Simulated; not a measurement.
# V, diamond: geometry optimisation

Theory: DFT, r2SCAN, plane waves (500 eV) with PAW, scalar-relativistic. (PAW data from PBE, frozen cores regenerated.)

k-point mesh 10×10×10, Fermi-Dirac smearing 0.1 eV, no spin polarisation. Cell and atoms relax.

Starting structure:

```yaml
crystal:
  lattice:
    - [0.0, 2.6526688921, 2.6526688921]
    - [2.6526688921, 0.0, 2.6526688921]
    - [2.6526688921, 2.6526688921, 0.0]
  atoms:
    - { symbol: V, position: [0.125, 0.125, 0.125] }
    - { symbol: V, position: [0.875, 0.875, 0.875] }
hamiltonian:
  xc: r2scan
  pseudopotentials:
    kind: paw
    paw:
      V: "pseudopotentials/V.paw"
basis:
  ecutwfc: 500
  fft_grid_basis: typed
kpoints:
  mp_grid: { grid: [10, 10, 10], shift: [0, 0, 0] }
magnetization:
  spin_polarized: false
scf:
  occupations: { method: fermi_dirac, width: 0.1 }
relax:
  max_steps: 60
  f_tol: 0.01
  cell: {}
```

**Question.** What cell does the relaxation end in?

**Answer.** Fd-3m with a = 5.237 Å; 17.95 Å³ per atom against 18.67 at the start (-3.8 %).

**Question.** How much energy does the relaxation gain?

**Answer.** 5.3 meV per atom.

Path of the relaxation (the plane waves are chosen anew near the end, which can shift the energy a little):

| step | E − E(final) (meV/atom) | V (Å³/atom) | P (GPa) | max force (eV/Å) |
| --- | --- | --- | --- | --- |
| 0 | 5.30 | 18.666 | -2.27 | 0.000 |
| 1 | 1.90 | 18.385 | -1.44 | 0.000 |
| 2 | -0.32 | 17.920 | 0.10 | 0.000 |
| 3 | -0.32 | 17.949 | 0.00 | 0.000 |
| 4 | 0.00 | 17.949 | -0.01 | 0.000 |

Timing: the r2SCAN relaxation behind this (2 atoms in its input) took 25 s of wall time on one thread of Intel Xeon Platinum 8259CL (Skylake/Cascade Lake). Command: `dft run input.yaml --threads 1 --pin off --max-ram 3584MiB --backend cpu --events-out ev --progress --plain --runs-dir out`. The host was shared, and the program was a development build.
